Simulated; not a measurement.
# CoO: the effect of Hubbard term

Crystal: CoO.

```xyz
4
Lattice="2.5705 0.0000 0.0000 0.0000 2.5705 0.0000 0.0000 0.0000 5.1411" Properties=species:S:1:pos:R:3 pbc="T T T"
Co    0.0000    0.0000    0.0000
Co    0.0000    0.0000    2.5705
O     1.2853    1.2853    1.2853
O     1.2853    1.2853    3.8558
```

Measurements of this composition are mostly on another form, of space group No. 225.

The cell isn't the ideal one: another cell of the same crystal, with 4 atoms.

Alike in all runs:

* Program: an electronic-structure code
* Task: density of states
* Functional: PBE
* Potentials or basis: built-in PAW
* Cutoff: 420 eV (not typed: the program's choice for these potentials)
* k mesh: 10 × 10 × 5
* Occupations: fermi-dirac, width 0.05 eV
* Spin: collinear spin, antiferromagnetic start
* Starting moments: [2.0, -2.0, 0.0, 0.0] μB
* Hubbard projectors: ortho-atomic (the default)
* Double counting: fll (the default)

| Hubbard term | gap on the mesh (eV) | pressure (GPa) |
| --- | --- | --- |
| Co d U = 5 eV | ? | ? |
| Co d U = 6 eV | 2.17 | 24.6 |
| Co d U = 8 eV | 2.09 | 28.5 |

Problem. What does the run with Hubbard term Co d U = 5 eV give?

Solution. gap on the mesh 2.20 eV; pressure 22.6 GPa.

Caveats: the magnetic or orbital state may not be the lowest; odd divisions of the mesh miss points on the zone boundary, where band edges often lie, so the gap on the mesh can be too wide; the pressure on the cell as given is tens of GPa (some runs).

A k mesh can miss the band edges.

Timing: 3 timed runs behind this (inputs of 4 atoms) took 10 to 17 s of wall time each, on 2 threads of Intel Xeon 6975P-C (Granite Rapids). Launch command: `dft run input.yaml --threads 2 --pin off --max-ram 5632MiB --backend cpu --events-out ev --progress --plain --runs-dir out`. The hosts were shared, so the times are rough. The program was a development build.
